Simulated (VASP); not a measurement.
Here is a VASP 6.6.1 calculation.

INCAR

```
SYSTEM = ThS
PREC = Accurate
ENCUT = 520
EDIFF = 1E-6
ISMEAR = 0
SIGMA = 0.05
LREAL = .FALSE.
LASPH = .TRUE.
NELM = 100
ALGO = Fast
ISIF = 2
LWAVE = .FALSE.
LCHARG = .TRUE.
GGA = PS
LELF = .TRUE.
LVHAR = .TRUE.
NBANDS = 16
```

The input KPOINTS:

```
Automatic mesh
0
G
  8 8 8
  0 0 0
```

POSCAR

```
ThS
1.0
    1.9582009730      1.1305678589      3.4577749589
   -1.9582009730      1.1305678589      3.4577749589
    0.0000000000     -2.2611357178      3.4577749589
Th S
1 1
Direct
    0.5000000000      0.5000000000      0.5000000000
    0.0000000000      0.0000000000      0.0000000000
```

Potentials or basis: VASP PAW PBE potentials, release 64 (Th, S).

The run is started by

```bash
$ cat potpaw_PBE.64/Th/POTCAR potpaw_PBE.64/S/POTCAR > POTCAR
$ mpirun -np 1 vasp_std > vasp.out
```

(1) Predict the band gap on the k mesh.

(2) Estimate the pressure.

## Answers

(1) none (metal or under the smearing width).

(2) -2.0 GPa.

Caveat: the PAW data sets were made with another functional, which shifts forces and pressure a little; spin-orbit coupling is left out, which moves the levels of the heavy elements.

Timing: the PBEsol single point behind this (2 atoms in its input) took 47 s (wall time) on one MPI rank of Intel Xeon 6975P-C (Granite Rapids). The host was shared, so the time is rough.
